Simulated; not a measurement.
Level of theory: DFT PBE, scalar-relativistic, plane waves, PAW, and for the lanthanide a 4f-in-core norm-conserving potential. Settings: cutoff 690 eV, Γ-centred meshes spaced at most about 0.3 Å⁻¹, and about 0.25 Å⁻¹ or finer for metals (2π included), Gaussian smearing. No spin polarisation.

All energies are static (0 K, no zero-point motion).

Problem. Order these relaxed structures of TmZn by energy, lowest first, with the energy over the lowest of them.
A.

```
Tm Zn
1.0
     0.00000    2.91008    2.91008
     2.91008    0.00000    2.91008
     2.91008    2.91008    0.00000
Tm Zn
1 1
Direct
  0.00000 0.00000 0.00000
  0.50000 0.50000 0.50000
```

B.

```
Tm Zn
1.0
     3.51813    0.00000    0.00000
    -1.75906    3.04679    0.00000
     0.00000    0.00000    8.82557
Tm Zn
2 2
Direct
  0.33333 0.66667 0.25000
  0.66667 0.33333 0.75000
  0.00000 0.00000 0.00000
  0.00000 0.00000 0.50000
```

C.

```
Tm Zn
1.0
     3.51023    0.00000    0.00000
     0.00000    3.51023    0.00000
     0.00000    0.00000    3.51023
Tm Zn
1 1
Direct
  0.50000 0.50000 0.50000
  0.00000 0.00000 0.00000
```

Solution. C (0 meV/atom), B (209 meV/atom), A (321 meV/atom). Forms: C caesium chloride type, Pm-3m; B P6_3/mmc; A rock salt type, Fm-3m. Counting all near atoms (those within 1.25 times the shortest distance at each site; a plus sign parts nearer from farther groups): C has Tm 8+6, Zn 8+6; B has Tm 6+6, Zn 6+6; A has Tm 6, Zn 6. Origin: A and B, invented; C, reached from a Materials Project cell, among other starts.

Cells relaxed within their symmetry can be saddle points. Some structure types and database cells were kept out of the candidates from the start, so a known form may be missing.

The lanthanide is trivalent by construction, without f bands, f moments or other valences.
